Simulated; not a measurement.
## ¹⁸¹Ta nuclear quadrupole resonance in TaN

Cell: an entry of the Crystallography Open Database (COD), ions relaxed with PBE at fixed cell.

Space group P-62m (No. 189); a = 5.1960, c = 2.9110 Å, γ = 120.00°.

| site | Wyckoff | site symmetry | x | y | z |
| --- | --- | --- | --- | --- | --- |
| Ta1 | 2d | -6.. | 0.3333 | 0.6667 | 0.5000 |
| Ta3 | 1a | -62m | 0.0000 | 0.0000 | 0.0000 |
| N | 3f | m2m | 0.3932 | 0.0000 | 0.0000 |

One atom of each set is listed.

Level of theory: DFT, PBEsol, plane waves and PAW, scalar-relativistic, collinear spin, 420 eV cutoff, Γ-centred 10×10×16 k-points, Fermi–Dirac smearing 0.05 eV. Start moments as typed (μB): 2 on each Ta, none on the rest.

¹⁸¹Ta: I = 7/2, Q = 3170 mb (year-2017 value). Static lattice, zero field.

Sites with a gradient: Ta1 (2 atoms; 6 N at 2.16 Å); Ta3 (1 atom; 3 N at 2.04 Å; also 3 N at 3.15 Å).

(1) The simulated spectrum has lines at 74.4, 109.0, 148.8, 217.9, 223.2, 326.9 MHz. Sort them into the sets that belong together, and say which site each set most likely comes from.

## Answers

(1) For I = 7/2 and η = 0 the lines are |C_Q|/14 times 1, 2 and 3; η shifts the lowest up most. Ta1: 109.0, 217.9, 326.9 MHz (|C_Q| = 1525 MHz, η = 0.00). Ta3: 74.4, 148.8, 223.2 MHz (|C_Q| = 1041 MHz, η = 0.00).

The sites follow from the calculation. An axis of threefold or higher order runs through Ta3 and Ta1, so V_zz lies along it and η is zero.

At this cell the principal stresses reach 5 GPa in size with PBEsol, which can matter for small gradients. With no gap above 0.1 eV, as in a metal, the gradients can converge slowly in k. Without spin–orbit coupling the gradients at and beside Ta can be off by some per cent, at some sites by more. The start moments die out, and the run ends without spin.

The run took 47 s of wall time (45 s of CPU time) and 0.73 GiB at its peak, on 1 thread of AMD EPYC 9R14 (Zen 4) (x86_64; 16 cores open to the job, memory cap 3.0 GiB, no GPU), a shared host with a load of 0.2 a core.
